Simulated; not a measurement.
# 6 guesses for TaSi2 and where they end

Computed with an electronic-structure code, DFT PBE, scalar-relativistic, plane waves, PAW. All cells share a 420 eV cutoff and Γ-centred k meshes spaced at most about 0.3 Å⁻¹ (about 0.25 or finer for metals, 2π included). No spin polarisation in the final relaxations.

Each guess was relaxed in cell and atoms at zero pressure, within the symmetry of its start. These are static total energies at zero pressure. Coordination counts Si atoms around Ta (those within 1.25 times the shortest such distance or 1.15 times the sum of covalent radii, 1.27 where that leaves under three; a plus sign parts nearer from farther groups).

| guess | made from | start group | V start (Å³/atom) | end group | V end (Å³/atom) | coordination at the end | gap on mesh (eV) | E over the lowest end (meV/atom) |
| --- | --- | --- | --- | --- | --- | --- | --- | --- |
| 1 | random cell | P6/mmm | 15.6 | P6/mmm | 14.9 | Ta 12 | 0 | 180 |
| 2 | Gd2In type | P6_3/mmc | 16.7 | ? | ? | ? | ? | ? |
| 3 | random cell | R3m | 17.2 | R-3m | 16.3 | Ta 8 | 0 | 0 |
| 4 | random cell | P-6m2 | 17.9 | P-6m2 | 16.4 | Ta 6 | 0 | 139 |
| 5 | Rb2Te type | Fm-3m | 20.5 | Fm-3m (fluorite) | 18.5 | Ta 8 | 0 | 589 |
| 6 | MnI2 type | P-3m1 | 15.5 | P-3m1 (cadmium iodide) | 15.5 | Ta 6 | 0 | 140 |

Guess 2 as it starts:

```cif
data_structure
_symmetry_space_group_name_H-M 'P6_3/mmc'
_symmetry_Int_Tables_number 194
_cell_length_a 4.5280
_cell_length_b 4.5280
_cell_length_c 5.6514
_cell_angle_alpha 90.000
_cell_angle_beta 90.000
_cell_angle_gamma 120.000
_cell_volume 100.35
loop_
_atom_site_label
_atom_site_type_symbol
_atom_site_symmetry_multiplicity
_atom_site_Wyckoff_symbol
_atom_site_fract_x
_atom_site_fract_y
_atom_site_fract_z
_atom_site_occupancy
Ta1 Ta 2 c 0.33333 0.66667 0.25000 1
Si1 Si 2 d 0.33333 0.66667 0.75000 1
Si2 Si 2 a 0.00000 0.00000 0.00000 1
```

**Question.** Fill in the missing row: what does this guess relax into, and where does it rank?

**Answer.** It ends in the Ni2In type, space group P6_3/mmc (No. 194), with a = 4.591 Å, c = 5.048 Å, 15.4 Å³/atom and no gap. It lies 287 meV/atom over the lowest end, above guess 1 and below guess 5. Counting Si atoms around Ta, this end has Ta 5+6 and the lowest (guess 3) has Ta 8. This end holds Si–Si chains (shortest 2.52 Å); the lowest (guess 3) holds Si–Si nets (shortest 2.38 Å).

```cif
data_structure
_symmetry_space_group_name_H-M 'P6_3/mmc'
_symmetry_Int_Tables_number 194
_cell_length_a 4.5914
_cell_length_b 4.5914
_cell_length_c 5.0482
_cell_angle_alpha 90.000
_cell_angle_beta 90.000
_cell_angle_gamma 120.000
_cell_volume 92.16
loop_
_atom_site_label
_atom_site_type_symbol
_atom_site_symmetry_multiplicity
_atom_site_Wyckoff_symbol
_atom_site_fract_x
_atom_site_fract_y
_atom_site_fract_z
_atom_site_occupancy
Ta1 Ta 2 c 0.33333 0.66667 0.25000 1
Si1 Si 2 d 0.33333 0.66667 0.75000 1
Si2 Si 2 a 0.00000 0.00000 0.00000 1
```

Formation energies are uncorrected and refer to the elements' standard structures at the same level.

**Question.** Is the lowest end bound against the elements?

**Answer.** Yes: its formation energy is −0.16 eV/atom. A negative formation energy is needed for stability but isn't enough: competing phases decide.

For metals, differences of a few meV/atom aren't resolved. Spin–orbit coupling, which can matter for Ta, is left out. A magnetic state wasn't ruled out in cells without spin, among them R-3m, P-6m2, P-3m1, P6/mmm, Fm-3m. Cells relaxed within their symmetry can be saddle points; a later kick test found a lower structure for TaSi2 P-6m2. The part of the Crystallography Open Database at hand lists TaSi2 in space groups No. 180, 181; no cell shown has one of them. Some candidate types were left out of the draw beforehand, so a known form may be missing.

The Ni2In-type end is a poor home for TaSi2: at 287 meV/atom over the lowest end, it lies above the elements, given that end's formation energy of −0.16 eV/atom. Fluorite does too, by far more. Neither density nor coordination number explains the ranking, since the densest cell isn't the lowest and Ta 8 occurs at both extremes.

Silicon bonding probably matters more. The nets in guess 3, at 2.38 Å, have ordinary Si–Si single bonds, whereas the chains at 2.52 Å are stretched and take in only one of the two Si sites. Fluorite has no Si–Si bonds at all. Formally, isolated silicide anions would need more electrons than tantalum can supply, so Si–Si bonding relieves the shortage, although Ta–Si covalency and metallic d states make this count only a guide.

TaSi2 is known to adopt the CrSi2 type, so guess 3 is best read as the lowest of these trials, and its formation energy probably understates how strongly the real compound is bound.

Timing: 6 of the runs behind this (PBE cell relaxation; inputs of 3 to 6 atoms) took 17 s to 2.3 min of wall time each (median 74 s), on one thread of Arm Neoverse V2. Launch command: `dft run input.yaml --threads 1 --pin off --max-ram 2560MiB --backend cpu --events-out ev --progress --plain --runs-dir out`. The hosts were shared, and the program was a development build.
